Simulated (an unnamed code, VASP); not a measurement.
**Si in two plane-wave programs**

One calculation is typed for both programs; each brings its own data sets. How far apart do they land? The cell is taken from a series of runs on this material, whose earlier steps may have relaxed, scaled, displaced or heated it; both programs get it as it stands.

Method: plane waves, with VASP 6.6.1 beside it; HSE06, in the unnamed code.

### Step 1. The structure

The structure is tetragonal, space group I4_1/amd (No. 141). Conventional cell: a = 3.880 Å, b = 3.880 Å, c = 5.388 Å, α = 90.00°, β = 90.00°, γ = 90.00°. Nearest to Si lie 4 Si at 2.36 Å.

As a file:

```xyz
4
Lattice="3.8804 0.0000 0.0000 0.0000 3.8804 0.0000 0.0000 0.0000 5.3878" Properties=species:S:1:pos:R:3 pbc="T T T"
Si    0.0000    0.0000    2.6939
Si    1.9402    0.0000    4.0409
Si    1.9402    1.9402    0.0000
Si    0.0000    1.9402    1.3470
```

### Step 2. VASP: single point, HSE06

With cell and atoms fixed, the geometry can't cause a difference; cores, projectors, grids and the points listed under the comparison can.

Lines of VASP's logs that name or quote its potential files are left out.

The run reads the wave functions of an earlier VASP run, which isn't shown here.

INCAR

```
SYSTEM = Si
PREC = Accurate
ENCUT = 400
EDIFF = 1E-06
NELM = 100
ISMEAR = -1
SIGMA = 0.02
LREAL = .FALSE.
ALGO = Normal
LHFCALC = .TRUE.
AEXX = 0.25
GGA = PE
HFSCREEN = 0.208
LASPH = .TRUE.
NBANDS = 14
PRECFOCK = Fast
LORBIT = 11
LWAVE = .FALSE.
LCHARG = .FALSE.
KPAR = 8
ISIF = 2
```

POSCAR

```
Si
1.0
    3.8804290900      0.0000000000      0.0000000000
    0.0000000000      3.8804290900      0.0000000000
    0.0000000000      0.0000000000      5.3878283443
Si
4
Direct
    0.0000000000      0.0000000000      0.5000000000
    0.5000000000      0.0000000000      0.7500000000
    0.5000000000      0.5000000000      0.0000000000
    0.0000000000      0.5000000000      0.2500000000
```

KPOINTS

```
Automatic mesh
0
Gamma
5 5 4
0 0 0
```

PAW data sets: Si (PBE family, release 64).

On the command line:

```console
$ mpirun -np 8 vasp_std
```

Numbers of over 12 decimals in the logs are rounded to 6 here.

What it wrote:

```text
[banner, memory and clock lines left out]
running    8 mpi-ranks, on    1 nodes
 distrk:  each k-point on    1 cores,    8 groups
 distr:  one band on    1 cores,    1 groups

 POSCAR found type information on POSCAR Si
 POSCAR found :  1 types and       4 ions
|                                                                             |
|           W    W    AA    RRRRR   N    N  II  N    N   GGGG   !!!           |
|           W    W   A  A   R    R  NN   N  II  NN   N  G    G  !!!           |
|           W    W  A    A  R    R  N N  N  II  N N  N  G       !!!           |
|           W WW W  AAAAAA  RRRRR   N  N N  II  N  N N  G  GGG   !            |
|           WW  WW  A    A  R   R   N   NN  II  N   NN  G    G                |
|           W    W  A    A  R    R  N    N  II  N    N   GGGG   !!!           |
|                                                                             |
|     For optimal performance we recommend to set                             |
|       NCORE = 2 up to number-of-cores-per-socket                            |
|     NCORE specifies how many cores store one orbital (NPAR=cpu/NCORE).      |
|     This setting can greatly improve the performance of VASP for DFT.       |
|     The default, NCORE=1 might be grossly inefficient on modern             |
|     multi-core architectures or massively parallel machines. Do your        |
|     Unfortunately you need to use the default for GW and RPA                |
|     calculations (for HF NCORE is supported but not extensively tested      |
|     yet).                                                                   |
|                                                                             |

 LDA part: xc-table for (Slater+PW92), standard interpolation
 found WAVECAR, reading the header
 POSCAR, INCAR and KPOINTS ok, starting setup
 FFT: planning ... GRIDC
 FFT: planning ... GRID_SOFT
 FFT: planning ... GRID
 reading WAVECAR
 the WAVECAR file was read successfully
 initial charge from wavefunction
 entering main loop
       N       E                     dE             d eps       ncg     rms          rms(c)
DAV:   1    -0.250569472045E+02   -0.25057E+02   -0.66051E-01   504   0.576E+00    0.485E+00
DAV:   2    -0.250629381190E+02   -0.59909E-02   -0.22522E-02   594   0.101E+00    0.316E+00
DAV:   3    -0.250620714683E+02    0.86665E-03   -0.41214E-04   624   0.139E-01    0.188E+00
DAV:   4    -0.250616795437E+02    0.39192E-03   -0.84879E-05   576   0.593E-02    0.109E+00
DAV:   5    -0.250615435797E+02    0.13596E-03   -0.33440E-05   588   0.359E-02    0.623E-01
DAV:   6    -0.250614962158E+02    0.47364E-04   -0.13381E-05   582   0.224E-02    0.353E-01
DAV:   7    -0.250614821196E+02    0.14096E-04   -0.43144E-06   576   0.125E-02    0.202E-01
DAV:   8    -0.250614774353E+02    0.46843E-05   -0.14856E-06   342   0.747E-03    0.116E-01
DAV:   9    -0.250614759868E+02    0.14484E-05   -0.75045E-07   348   0.555E-03    0.652E-02
DAV:  10    -0.250614756719E+02    0.31493E-06   -0.26769E-07   318   0.344E-03
   1 F= -.25061476E+02 E0= -.25061476E+02  d E =-.877087E-11
```

OUTCAR, selected parts (step 2):

```text
ion  position               nearest neighbor table
   1  0.000  0.000  0.500-   2 2.36   4 2.36   4 2.36   2 2.36
   2  0.500  0.000  0.750-   1 2.36   3 2.36   3 2.36   1 2.36
   3  0.500  0.500  0.000-   2 2.36   4 2.36   2 2.36   4 2.36
   4  0.000  0.500  0.250-   1 2.36   3 2.36   1 2.36   3 2.36

  LATTYP: Found a simple tetragonal cell.
 ALAT       =     3.8804290900
 C/A-ratio  =     1.3884620024

 Subroutine GETGRP returns: Found 16 space group operations
 (whereof  8 operations were pure point group operations)

The static configuration has the point symmetry D_2d.
 The point group associated with its full space group is D_4h.

 Found     18 irreducible k-points:

   k-points           NKPTS =     18   k-points in BZ     NKDIM =    100   number of bands    NBANDS=     14

   dimension x,y,z NGX =    28 NGY =   28 NGZ =   36
   dimension x,y,z NGXF=    56 NGYF=   56 NGZF=   72

   ENCUT  =  400.0 eV  29.40 Ry    5.42 a.u.   6.33  6.33  8.79*2*pi/ulx,y,z

   NELECT =      16.0000    total number of electrons

 k-points in reciprocal lattice and weights: Automatic mesh
   0.00000000  0.00000000  0.00000000       0.010
   0.20000000  0.00000000  0.00000000       0.040
   0.40000000  0.00000000  0.00000000       0.040
   0.20000000  0.20000000  0.00000000       0.040
   0.40000000  0.20000000  0.00000000       0.080
   0.40000000  0.40000000  0.00000000       0.040
   0.00000000  0.00000000  0.25000000       0.020
   0.20000000  0.00000000  0.25000000       0.080
   0.40000000  0.00000000  0.25000000       0.080
[...]
0.40000000  0.20000000  0.50000000       0.080
   0.40000000  0.40000000  0.50000000       0.040

  exchange ACFDT corr.  =         0.00000000  see jH, gK, PRB 81, 115126

 average (electrostatic) potential at core
       1 -79.6881       2 -79.6881       3 -79.6881       4 -79.6881

 E-fermi :   5.8554

 k-point     1 :       0.0000    0.0000    0.0000
  band No.  band energies     occupation
    ...
      4       2.1448      2.00000
      5       2.1448      2.00000
      6       5.2983      2.00000
      7       5.2983      2.00000
      8       5.4411      2.00000
      9       6.5653      0.00000
     10       6.5653      0.00000
     11       8.6275      0.00000
     12       8.6847      0.00000
     13       8.6847      0.00000
    ...

 k-point     2 :       0.2000    0.0000    0.0000
  band No.  band energies     occupation
    ...
      4       0.9578      2.00000
      5       2.4481      2.00000
      6       3.1706      2.00000
      7       4.2256      2.00000
      8       5.0894      2.00000
      9       6.9012      0.00000
     10       9.0583      0.00000
     11       9.0734      0.00000
     12       9.0847      0.00000
     13       9.2410      0.00000
    ...

 k-point     3 :       0.4000    0.0000    0.0000
  band No.  band energies     occupation
    ...
      4       0.4865      2.00000
      5       0.8223      2.00000
      6       2.2280      2.00000
      7       3.2804      2.00000
      8       4.3415      2.00000
      9       7.8301      0.00000
     10       8.9008      0.00000
     11      10.2233      0.00000
     12      10.5198      0.00000
     13      12.0376      0.00000
    ...

  Total       -0.7756923     -0.7756923     -0.0647102      0.0000000      0.0000000     -0.0000000
  in kB      -15.3188736    -15.3188736     -1.2779387      0.0000000      0.0000000     -0.0000000
  external PRESSURE =     -10.6385619 kB  Pullay stress =       0.0000000 kB

  energy-cutoff  :      400.00
  volume of cell :       81.13
      direct lattice vectors                 reciprocal lattice vectors
     3.880429090  0.000000000  0.000000000     0.257703459  0.000000000  0.000000000
     0.000000000  3.880429090  0.000000000     0.000000000  0.257703459  0.000000000
     0.000000000  0.000000000  5.387828344     0.000000000  0.000000000  0.185603537

 POSITION                                       TOTAL-FORCE (eV/Angst)
 -----------------------------------------------------------------------------------
      0.00000      0.00000      2.69391         0.000000      0.000000     -0.000000
      1.94021      0.00000      4.04087         0.000000     -0.000000     -0.000000
      1.94021      1.94021      0.00000        -0.000000     -0.000000      0.000000
      0.00000      1.94021      1.34696         0.000000      0.000000     -0.000000
 -----------------------------------------------------------------------------------
    total drift:                               -0.000000     -0.000000     -0.000000

  FREE ENERGIE OF THE ION-ELECTRON SYSTEM (eV)
  ---------------------------------------------------
  free  energy   TOTEN  =       -25.0614756719 eV

  energy  without entropy=      -25.0614756719  energy(sigma->0) =      -25.06147567

 total charge
# of ion       s       p       d       tot
------------------------------------------
    1        0.758   0.955   0.000   1.714
    2        0.758   0.955   0.000   1.714
    3        0.758   0.955   0.000   1.714
    4        0.758   0.955   0.000   1.714
--------------------------------------------------
tot          3.034   3.821   0.000   6.855

[... 3 further parts left out ...]
```

The run ends at a pressure of -1.06 GPa.

(Part 1 of 2 ends here.)

[Lines on the potential files, build, host, timing and source positions are cut from VASP's logs without a mark.]

[Logs are printed without paths, hosts, clocks, repeated set-up lines and the standing remarks that a program may print on its own settings, such as how far it seeks lower states.]

[Hosts, paths, dates, database ids (printed as entryN), source tags and the programs' standing remarks are cut or masked in the printed files.]

[VASP runs that did not converge can be left out without a line of their own.]
